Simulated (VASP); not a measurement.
# Er: interstitial Li from one void to a neighbouring one, part 4 of 5

Aim: the barrier for one hop in Er: interstitial Li from one void to a neighbouring one. The start is a cell from a database of measured crystal structures.

VASP 6.6.1, plane waves and PAW; the level of theory is named at each step.

Still holding for the runs below: The data set Er_3 holds the 4f electrons frozen in the core, so no f bands or f moments appear.

So far. Step 2 (Relax the host): The run ended after 5 ionic steps, 0.002 eV below its first step, once forces and stress met EDIFFG = -0.02. Step 3 (Relax the start): The run ended after 10 ionic steps, 1.352 eV below its first step, once the forces on the free atoms met EDIFFG = -0.05.

## Step 5: Nudged elastic band

Level of this step: PBE, 4f electrons in the core; plane waves and PAW (Er_3, Li) (VASP).

Images on a straight line between the ends relax across the path, while springs keep them spaced along it.

Input file INCAR:

```
SYSTEM = LiEr24
PREC = Normal
ENCUT = 280
EDIFF = 1E-05
NELM = 120
ISMEAR = 1
SIGMA = 0.15
LREAL = Auto
ALGO = Fast
GGA = PE
NBANDS = 126
LASPH = .TRUE.
LWAVE = .FALSE.
LCHARG = .FALSE.
IMAGES = 3
SPRING = -5
IBRION = 1
POTIM = 0.3
NSW = 60
EDIFFG = -0.05
ISYM = 0
ISIF = 0
```

Input file POSCAR:

```
LiEr24
1.0
   -5.3741798618      3.1027841899      5.5426169445
    5.3741798618     -3.1027841899      5.5426169445
    5.3741798616      9.3083525697    -16.6278508335
Er Li
24 1
Direct
    0.5404943996      0.7039917139      0.1654920786
    0.0521837438      0.2397326523      0.1860820926
    0.0559982819      0.7218597976      0.3402011661
    0.5354258109      0.2049577557      0.3295498004
    0.5449144544      0.7140730408      0.5040358661
    0.0320799041      0.2016691209      0.4956396035
    0.0352622980      0.7012021088      0.6596457907
    0.5467147700      0.2160544889      0.6703317158
    0.4926707042      0.6805444193      0.8133075744
    0.0445117821      0.2072794424      0.8347484725
    0.0555727121      0.6871945128      0.0000755166
    0.5441785391      0.2045480905      0.9997426163
    0.5069325149      0.3187488614      0.1863712208
    0.9548964248      0.7922647094      0.1657975156
    0.9650710360      0.2985169675      0.3401408534
    0.4537026581      0.7841270594      0.3298955123
    0.4558463968      0.2856491503      0.4960979250
    0.9673255864      0.7974191050      0.5036693653
    0.9446752750      0.2771023173      0.6598206506
    0.4646620379      0.7944230658      0.6703207315
    0.4577040681      0.2948533631      0.8341698085
    0.9483436611      0.7587061967      0.8132946321
    0.9432033445      0.3124699151      0.0002580866
    0.4542137042      0.7938197047      0.9996192010
    0.0000262647      0.9987189316      0.9991118431
```

Input file KPOINTS:

```
Automatic mesh
0
Gamma
3 3 3
0 0 0
```

Input file 00/POSCAR:

```
LiEr24
1.0
   -5.3741798618      3.1027841899      5.5426169445
    5.3741798618     -3.1027841899      5.5426169445
    5.3741798616      9.3083525697    -16.6278508335
Er Li
24 1
Direct
    0.5404943996      0.7039917139      0.1654920786
    0.0521837438      0.2397326523      0.1860820926
    0.0559982819      0.7218597976      0.3402011661
    0.5354258109      0.2049577557      0.3295498004
    0.5449144544      0.7140730408      0.5040358661
    0.0320799041      0.2016691209      0.4956396035
    0.0352622980      0.7012021088      0.6596457907
    0.5467147700      0.2160544889      0.6703317158
    0.4926707042      0.6805444193      0.8133075744
    0.0445117821      0.2072794424      0.8347484725
    0.0555727121      0.6871945128      0.0000755166
    0.5441785391      0.2045480905      0.9997426163
    0.5069325149      0.3187488614      0.1863712208
    0.9548964248      0.7922647094      0.1657975156
    0.9650710360      0.2985169675      0.3401408534
    0.4537026581      0.7841270594      0.3298955123
    0.4558463968      0.2856491503      0.4960979250
    0.9673255864      0.7974191050      0.5036693653
    0.9446752750      0.2771023173      0.6598206506
    0.4646620379      0.7944230658      0.6703207315
    0.4577040681      0.2948533631      0.8341698085
    0.9483436611      0.7587061967      0.8132946321
    0.9432033445      0.3124699151      0.0002580866
    0.4542137042      0.7938197047      0.9996192010
    0.0000262647      0.9987189316      0.9991118431
```

Input file 01/POSCAR:

```
LiEr24
1.0
   -5.3741798618      3.1027841899      5.5426169445
    5.3741798618     -3.1027841899      5.5426169445
    5.3741798616      9.3083525697    -16.6278508335
Er Li
24 1
Direct
    0.5465720999      0.7168642385      0.1704807850
    0.0494998734      0.2310874960      0.1808395363
    0.0499895110      0.7172056024      0.3375190000
    0.5383029286      0.2072973388      0.3322719510
    0.5425671460      0.7118094278      0.5020863354
    0.0357243045      0.2054823398      0.4977190043
    0.0375841815      0.7046849418      0.6624498382
    0.5416300958      0.2102734593      0.6676372922
    0.5060741040      0.6877672710      0.8187275611
    0.0359427809      0.2053294387      0.8297926708
    0.0526181636      0.6920204442      0.0000770380
    0.5481436518      0.2018701386      0.9998256407
    0.5030474438      0.3146096283      0.1866205161
    0.9539989932      0.7920397623      0.1656361997
    0.9667001370      0.3003068530      0.3402212952
    0.4537607052      0.7842411136      0.3298144979
    0.4545779179      0.2846747153      0.4960799731
    0.9663594225      0.7965819672      0.5038207328
    0.9461497223      0.2789000317      0.6597952993
    0.4652091628      0.7949437133      0.6704773851
    0.4574530808      0.2950932656      0.8343218139
    0.9438482144      0.7541091294      0.8132276364
    0.9412342054      0.3114654738      0.0002365080
    0.4543426291      0.7940897923      0.9997539546
    0.0611509795      1.0604088330      0.9993328615
```

Input file 02/POSCAR:

```
LiEr24
1.0
   -5.3741798618      3.1027841899      5.5426169445
    5.3741798618     -3.1027841899      5.5426169445
    5.3741798616      9.3083525697    -16.6278508335
Er Li
24 1
Direct
    0.5526498002      0.7297367630      0.1754694914
    0.0468160030      0.2224423397      0.1755969800
    0.0439807402      0.7125514071      0.3348368339
    0.5411800464      0.2096369218      0.3349941015
    0.5402198376      0.7095458149      0.5001368047
    0.0393687049      0.2092955586      0.4997984052
    0.0399060650      0.7081677747      0.6652538857
    0.5365454216      0.2044924296      0.6649428686
    0.5194775038      0.6949901226      0.8241475478
    0.0273737797      0.2033794350      0.8248368690
    0.0496636150      0.6968463757      0.0000785595
    0.5521087644      0.1991921867      0.9999086650
    0.4991623728      0.3104703952      0.1868698114
    0.9531015616      0.7918148152      0.1654748838
    0.9683292380      0.3020967385      0.3403017370
    0.4538187522      0.7843551678      0.3297334834
    0.4533094390      0.2837002804      0.4960620212
    0.9653932586      0.7957448293      0.5039721002
    0.9476241696      0.2806977461      0.6597699480
    0.4657562876      0.7954643609      0.6706340388
    0.4572020934      0.2953331680      0.8344738194
    0.9393527678      0.7495120622      0.8131606408
    0.9392650662      0.3104610326      0.0002149294
    0.4544715540      0.7943598799      0.9998887081
    0.1222756942      1.1220987344      0.9995538799
```

Input file 03/POSCAR:

```
LiEr24
1.0
   -5.3741798618      3.1027841899      5.5426169445
    5.3741798618     -3.1027841899      5.5426169445
    5.3741798616      9.3083525697    -16.6278508335
Er Li
24 1
Direct
    0.5587275004      0.7426092876      0.1804581978
    0.0441321326      0.2137971834      0.1703544237
    0.0379719693      0.7078972118      0.3321546678
    0.5440571642      0.2119765049      0.3377162520
    0.5378725293      0.7072822020      0.4981872740
    0.0430131053      0.2131087774      0.5018778060
    0.0422279485      0.7116506076      0.6680579332
    0.5314607473      0.1987113999      0.6622484449
    0.5328809037      0.7022129743      0.8295675345
    0.0188047785      0.2014294314      0.8198810672
    0.0467090664      0.7016723072      0.0000800809
    0.5560738771      0.1965142348      0.9999916894
    0.4952773018      0.3063311622      0.1871191068
    0.9522041300      0.7915898682      0.1653135678
    0.9699583391      0.3038866241      0.3403821788
    0.4538767992      0.7844692220      0.3296524690
    0.4520409600      0.2827258454      0.4960440692
    0.9644270947      0.7949076914      0.5041234677
    0.9490986168      0.2824954605      0.6597445967
    0.4663034125      0.7959850084      0.6707906924
    0.4569511061      0.2955730705      0.8346258248
    0.9348573211      0.7449149950      0.8130936452
    0.9372959271      0.3094565914      0.0001933508
    0.4546004789      0.7946299675      1.0000234617
    0.1834004090      1.1837886359      0.9997748983
```

Input file 04/POSCAR:

```
LiEr24
1.0
   -5.3741798618      3.1027841899      5.5426169445
    5.3741798618     -3.1027841899      5.5426169445
    5.3741798616      9.3083525697    -16.6278508335
Er Li
24 1
Direct
    0.5648052007      0.7554818122      0.1854469042
    0.0414482622      0.2051520271      0.1651118674
    0.0319631984      0.7032430166      0.3294725017
    0.5469342819      0.2143160880      0.3404384026
    0.5355252209      0.7050185890      0.4962377433
    0.0466575057      0.2169219963      0.5039572068
    0.0445498320      0.7151334406      0.6708619807
    0.5263760731      0.1929303703      0.6595540213
    0.5462843035      0.7094358260      0.8349875212
    0.0102357773      0.1994794277      0.8149252655
    0.0437545179      0.7064982386      0.0000816023
    0.5600389898      0.1938362829      1.0000747138
    0.4913922307      0.3021919291      0.1873684021
    0.9513066984      0.7913649211      0.1651522519
    0.9715874401      0.3056765096      0.3404626206
    0.4539348463      0.7845832762      0.3295714546
    0.4507724811      0.2817514104      0.4960261173
    0.9634609308      0.7940705536      0.5042748352
    0.9505730641      0.2842931749      0.6597192454
    0.4668505374      0.7965056559      0.6709473460
    0.4567001188      0.2958129730      0.8347778303
    0.9303618744      0.7403179277      0.8130266495
    0.9353267880      0.3084521501      0.0001717722
    0.4547294038      0.7949000551      1.0001582152
    0.2445251238      1.2454785373      0.9999959167
```

The projector-augmented-wave data sets are Er_3 and Li (PBE family, release 64).

On the command line:

```console
$ mpirun -np 3 vasp_std
```

Log:

```text
[banner, memory and clock lines left out]
running    3 mpi-ranks, on    1 nodes
 each image running on    1 cores
 distrk:  each k-point on    1 cores,    1 groups
 distr:  one band on    1 cores,    1 groups

 POSCAR found type information on POSCAR ErLi
 01/POSCAR found :  2 types and      25 ions
 LDA part: xc-table for (Slater+PW92), standard interpolation
 POSCAR found type information on POSCAR ErLi
 00/POSCAR found :  2 types and      25 ions
 POSCAR found type information on POSCAR ErLi
 04/POSCAR found :  2 types and      25 ions
 POSCAR, INCAR and KPOINTS ok, starting setup
 FFT: planning ... GRIDC
 FFT: planning ... GRID_SOFT
 FFT: planning ... GRID
 WAVECAR not read
 entering main loop
       N       E                     dE             d eps       ncg     rms          rms(c)
DAV:   1     0.146262474072E+04    0.14626E+04   -0.70026E+04  6308   0.134E+03
DAV:   2     0.942951460842E+02   -0.13683E+04   -0.13437E+04  6092   0.107E+03
DAV:   3    -0.720211077100E+02   -0.16632E+03   -0.15779E+03  6724   0.241E+02
DAV:   4    -0.982749084796E+02   -0.26254E+02   -0.23272E+02  5656   0.970E+01
DAV:   5    -0.106707904372E+03   -0.84330E+01   -0.78186E+01  6080   0.205E+01    0.846E+01
RMM:   6    -0.106427382900E+03    0.28052E+00   -0.11208E+01  5163   0.105E+01    0.511E+01
RMM:   7    -0.107137949371E+03   -0.71057E+00   -0.55148E+00  5508   0.893E+00    0.851E+00
RMM:   8    -0.107086358267E+03    0.51591E-01   -0.32102E+00  5714   0.471E+00    0.210E+00
RMM:   9    -0.107218468945E+03   -0.13211E+00   -0.16640E+00  5608   0.218E+00    0.112E+00
RMM:  10    -0.107312554236E+03   -0.94085E-01   -0.10500E+00  5100   0.161E+00    0.563E-01
RMM:  11    -0.107397496740E+03   -0.84943E-01   -0.84773E-01  5696   0.925E-01    0.343E-01
RMM:  12    -0.107459312238E+03   -0.61815E-01   -0.61370E-01  5710   0.697E-01    0.210E-01
RMM:  13    -0.107512756905E+03   -0.53445E-01   -0.52781E-01  4420   0.549E-01    0.130E-01
RMM:  14    -0.107553752365E+03   -0.40995E-01   -0.40290E-01  3730   0.488E-01    0.972E-02
RMM:  15    -0.107589494582E+03   -0.35742E-01   -0.35281E-01  4366   0.504E-01    0.484E-02
RMM:  16    -0.107617661264E+03   -0.28167E-01   -0.27707E-01  5091   0.383E-01    0.567E-02
RMM:  17    -0.107642333672E+03   -0.24672E-01   -0.24365E-01  4029   0.322E-01    0.417E-02
RMM:  18    -0.107662037293E+03   -0.19704E-01   -0.19398E-01  3806   0.302E-01    0.186E-02
RMM:  19    -0.107679419194E+03   -0.17382E-01   -0.17161E-01  3935   0.297E-01    0.969E-02
RMM:  20    -0.107693468817E+03   -0.14050E-01   -0.13825E-01  4209   0.276E-01    0.183E-01
RMM:  21    -0.107705752189E+03   -0.12283E-01   -0.12196E-01  3748   0.226E-01    0.155E-01
RMM:  22    -0.107715804440E+03   -0.10052E-01   -0.99252E-02  3752   0.213E-01    0.189E-01
RMM:  23    -0.107724684034E+03   -0.88796E-02   -0.87761E-02  3606   0.202E-01    0.222E-01
RMM:  24    -0.107731965691E+03   -0.72817E-02   -0.72003E-02  3872   0.203E-01    0.242E-01
RMM:  25    -0.107738422874E+03   -0.64572E-02   -0.63757E-02  3602   0.168E-01    0.277E-01
RMM:  26    -0.107743757013E+03   -0.53341E-02   -0.52736E-02  3307   0.146E-01    0.296E-01
RMM:  27    -0.107748483048E+03   -0.47260E-02   -0.46714E-02  3417   0.152E-01    0.321E-01
RMM:  28    -0.107752429382E+03   -0.39463E-02   -0.38969E-02  3272   0.142E-01    0.341E-01
RMM:  29    -0.107755923031E+03   -0.34936E-02   -0.34498E-02  3588   0.147E-01    0.364E-01
RMM:  30    -0.107758847883E+03   -0.29249E-02   -0.28932E-02  3193   0.103E-01    0.382E-01
[...]
RMM:  66    -0.107778206268E+03    0.44688E-04   -0.26515E-04  3379   0.599E-02    0.457E-01
RMM:  67    -0.107778234828E+03   -0.28560E-04   -0.20347E-04  2672   0.447E-02    0.457E-01
RMM:  68    -0.107778278417E+03   -0.43589E-04   -0.18463E-04  2565   0.480E-02    0.463E-01
RMM:  69    -0.107778317534E+03   -0.39117E-04   -0.14837E-04  2624   0.555E-02    0.472E-01
RMM:  70    -0.107778339565E+03   -0.22031E-04   -0.14575E-04  2596   0.580E-02    0.475E-01
RMM:  71    -0.107778077214E+03    0.26235E-03   -0.33607E-04  3980   0.787E-02    0.335E-01
RMM:  72    -0.107778120962E+03   -0.43748E-04   -0.16081E-04  3739   0.759E-02    0.331E-01
RMM:  73    -0.107778137282E+03   -0.16319E-04   -0.10508E-04  3147   0.574E-02    0.325E-01
RMM:  74    -0.107778159170E+03   -0.21889E-04   -0.96229E-05  3067   0.626E-02    0.324E-01
RMM:  75    -0.107778172327E+03   -0.13156E-04   -0.64318E-05  2569   0.441E-02    0.328E-01
RMM:  76    -0.107778113616E+03    0.58711E-04   -0.68074E-05  2558   0.579E-02    0.289E-01
RMM:  77    -0.107778114893E+03   -0.12776E-05   -0.62697E-05  3230   0.823E-02
   1 F= -.10777811E+03 E0= -.10777768E+03  d E =-.107778E+03
 BRION: g(F)=  0.473E+00 g(S)=  0.000E+00
 bond charge predicted
       N       E                     dE             d eps       ncg     rms          rms(c)
DAV:   1    -0.107789554054E+03   -0.11440E-01   -0.82004E+00  5488   0.344E+01    0.127E+00
RMM:   2    -0.107868445546E+03   -0.78891E-01   -0.82885E-01  5738   0.366E+00    0.401E-01
RMM:   3    -0.107885216845E+03   -0.16771E-01   -0.14560E-01  5754   0.142E+00    0.239E-01
RMM:   4    -0.107887426752E+03   -0.22099E-02   -0.24607E-02  5753   0.666E-01    0.254E-01
RMM:   5    -0.107887866363E+03   -0.43961E-03   -0.89624E-03  4999   0.406E-01    0.202E-01
RMM:   6    -0.107888177805E+03   -0.31144E-03   -0.44337E-03  5169   0.271E-01    0.123E-01
RMM:   7    -0.107888426766E+03   -0.24896E-03   -0.27769E-03  4706   0.200E-01    0.291E-02
RMM:   8    -0.107888582910E+03   -0.15614E-03   -0.15582E-03  4895   0.166E-01    0.242E-02
RMM:   9    -0.107888684324E+03   -0.10141E-03   -0.10680E-03  4747   0.105E-01    0.254E-02
RMM:  10    -0.107888753427E+03   -0.69103E-04   -0.65439E-04  3749   0.735E-02    0.370E-02
RMM:  11    -0.107888797408E+03   -0.43981E-04   -0.44667E-04  3830   0.784E-02    0.412E-02
RMM:  12    -0.107888824472E+03   -0.27063E-04   -0.28056E-04  3594   0.663E-02    0.500E-02
RMM:  13    -0.107888840099E+03   -0.15627E-04   -0.19260E-04  3877   0.975E-02    0.554E-02
RMM:  14    -0.107888851269E+03   -0.11170E-04   -0.11844E-04  3043   0.529E-02    0.543E-02
RMM:  15    -0.107888853374E+03   -0.21045E-05   -0.60691E-05  2761   0.673E-02
   2 F= -.10788885E+03 E0= -.10788884E+03  d E =-.110738E+00
[... from here on, the cycles between the ionic steps are left out ...]
   3 F= -.10813621E+03 E0= -.10813458E+03  d E =-.247356E+00
   4 F= -.10815144E+03 E0= -.10814980E+03  d E =-.152321E-01
   5 F= -.10817479E+03 E0= -.10817323E+03  d E =-.233522E-01
   6 F= -.10817951E+03 E0= -.10817798E+03  d E =-.471389E-02
   7 F= -.10819009E+03 E0= -.10818861E+03  d E =-.105816E-01
   8 F= -.10819281E+03 E0= -.10819131E+03  d E =-.271721E-02
   9 F= -.10819890E+03 E0= -.10819732E+03  d E =-.608963E-02
  10 F= -.10820310E+03 E0= -.10820147E+03  d E =-.420254E-02
  11 F= -.10820433E+03 E0= -.10820269E+03  d E =-.122857E-02
 BRION: g(F)=  0.843E-03 g(S)=  0.000E+00 retain N=  1 mean eig= 5.73
 eig:   5.726
 bond charge predicted
       N       E                     dE             d eps       ncg     rms          rms(c)
DAV:   1    -0.108203401036E+03    0.91996E-03   -0.20650E-01  5400   0.547E+00    0.152E-01
RMM:   2    -0.108205304439E+03   -0.19034E-02   -0.19722E-02  5756   0.547E-01    0.342E-02
RMM:   3    -0.108205727653E+03   -0.42321E-03   -0.36157E-03  5759   0.219E-01    0.417E-02
RMM:   4    -0.108205782335E+03   -0.54682E-04   -0.56223E-04  5707   0.101E-01    0.483E-02
RMM:   5    -0.108205792493E+03   -0.10158E-04   -0.17593E-04  3649   0.530E-02    0.446E-02
RMM:   6    -0.108205799592E+03   -0.70996E-05   -0.79209E-05  3266   0.716E-02
  12 F= -.10820580E+03 E0= -.10820415E+03  d E =-.147284E-02
 BRION: g(F)=  0.700E-03 g(S)=  0.000E+00
 BRIONS problems: POTIM should be increased
 retain N=  1 mean eig= 9.50
 eig:   9.497
 reached required accuracy - stopping structural energy minimisation
```

Wall time 1.7 h (3 MPI ranks of Intel Xeon 6975P-C (Granite Rapids), shared host); peak memory 1.7 GiB.

(Continued in part 5 of 5.)

[Lines on the potential files, build, host, timing and source positions are cut from VASP's logs without a mark.]

[Logs are printed without paths, hosts, clocks, repeated set-up lines and the standing remarks that a program may print on its own settings, such as how far it seeks lower states.]

[Hosts, paths, dates, database ids (printed as entryN), source tags and the programs' standing remarks are cut or masked in the printed files.]

[Runs that stopped without an error message from VASP are left out.]
